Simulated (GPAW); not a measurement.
## TePd in GPAW: convergence with plane-wave cutoff (eV)

Input of the first run (plane-wave cutoff (eV) 200); the others differ in this setting and in those tied to it:

Contents of run.py:

```python
from ase import Atoms
from ase.dft.bandgap import bandgap
from ase.io import write
from ase.units import GPa
from gpaw import GPAW, PW

atoms = Atoms(['Pd', 'Te'],
              cell=[[4.0347723379, 0.0, 0.0],
                    [-2.0173861689, 3.4942153431, 0.0],
                    [0.0, 0.0, 3.9377379]],
              scaled_positions=[[0.0, 0.0, 0.0],
                                [0.6666666667, 0.3333333333, 0.5]],
              pbc=True)

calc = GPAW(mode=PW(200),
            xc='MGGA_X_R2SCAN+MGGA_C_R2SCAN',
            kpts={'size': (6, 6, 5), 'gamma': True},
            occupations={'name': 'fermi-dirac', 'width': 0.05},
            nbands=22,
            convergence={'density': 1e-05, 'energy': 1e-05},
            maxiter=100,
            txt='gpaw.txt')
atoms.calc = calc
energy = atoms.get_potential_energy()
forces = atoms.get_forces()
stress = atoms.get_stress()
calc.write('gs.gpw')
write('result.traj', atoms)
print(f'Energy: {energy:.6f} eV')
print('Forces (eV/A):')
print(forces.round(4))
print('Stress (GPa):', (stress / GPa).round(3))
print('Fermi level:', round(calc.get_fermi_level(), 4), 'eV')
print(f'Gap: {bandgap(calc)[0]:.4f} eV, direct: {bandgap(calc, direct=True)[0]:.4f} eV')
```

Potentials or basis: GPAW PAW data sets (gpaw-data 1.2.1), pw.

Launch:

```bash
$ OMP_NUM_THREADS=1 python run.py
```

Measurements of this composition are mostly on another form, of space group No. 194.

Hardware: 1 thread of Arm Neoverse V2, on a shared host.

Task: The values tried are 200, 250, 300, 350, 400, 500, 600, 800, 1000, loosest first. From which on does the energy stay within 1 meV/atom of the tightest run that finished?

Result: From 600 on.

```csv
plane-wave cutoff (eV),"energy less the tightest run, at zero smearing (meV/atom)",pressure (GPa),SCF cycles,CPU time (s),peak memory (GiB)
200,362.84,-14.32,11,11,0.24
250,281.26,-14.04,11,13,0.24
300,171.01,-14.65,11,19,0.25
350,75.96,-13.88,11,23,0.25
400,28.73,-12.95,11,21,0.26
500,3.53,-12.15,11,38,0.27
600,0.65,-12.03,11,46,0.28
800,0.12,-12.01,11,69,0.31
1000,0.00,-12.01,11,96,0.33
```

Against the tightest run, the pressure stays within 0.1 GPa from 600 on. The tightest run that finished is the yardstick and may itself not be fully converged.

Caveat, for the tightest run too: the PAW data sets were made with another functional, which shifts forces and pressure a little. The run has no spin-orbit coupling, so splittings on Te are missing.
